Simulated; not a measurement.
# Structures of Ba$_{3}$Si: which is lowest?

Plane-wave DFT with scalar-relativistic PAW potentials, cutoff 420 eV, Γ-centred meshes chosen by cell and gap, Gaussian smearing with energies taken to zero width. Every cell was relaxed (cell and atoms) in a run of its own, within the symmetry of its start. Functional: PBE.

Relaxed structures (starts from databases or built by putting these elements on another compound's sites):
A. Pm-3n, 8 atoms in the computed cell, a = 6.765 Å; sites (symmetry × multiplicity) Ba -4m.2 × 6, Si m-3. × 2; start: built
B. R-3c, 8 atoms in the computed cell, a = 8.175 Å, c = 23.007 Å; sites (symmetry × multiplicity) Ba .2 × 18, Si -3. × 6; start: built
C. Pm-3m, 4 atoms in the computed cell, a = 5.388 Å; sites (symmetry × multiplicity) Ba 4/mm.m × 3, Si m-3m × 1; start: built

Question: Rank them by energy. Could pressure change the order?

Answer:
```csv
structure,group,E − E(lowest) (meV/atom),V (Å³/atom),gap on mesh (eV)
B,R-3c,0.0,55.48,0.00
C,Pm-3m,82,39.10,0.00
A,Pm-3n,185,38.70,0.00
```

B is lowest, 82 meV/atom under C. C is denser by 16.38 Å³/atom, so pressure favours it: ΔE/ΔV, with ΔE in eV and 1 eV/Å³ = 160.2 GPa, gives about 0.8 GPa for equal enthalpy if both cells were rigid, a rough figure since the two compress differently. Other structures may lie lower than all of these, and vibrations aren't counted.

Spin-orbit coupling is left out, which matters for the bands of heavy elements.

Cost: 3 timed runs behind this (PBE cell relaxation; inputs of 4 to 8 atoms) took 38 s to 2.7 min of wall time each, on one thread of Arm Neoverse V1. Launch command: `dft run input.yaml --threads 1 --pin off --max-ram 2560MiB --backend cpu --events-out ev --progress --plain --runs-dir out`. The hosts were shared, and the program was a development build.
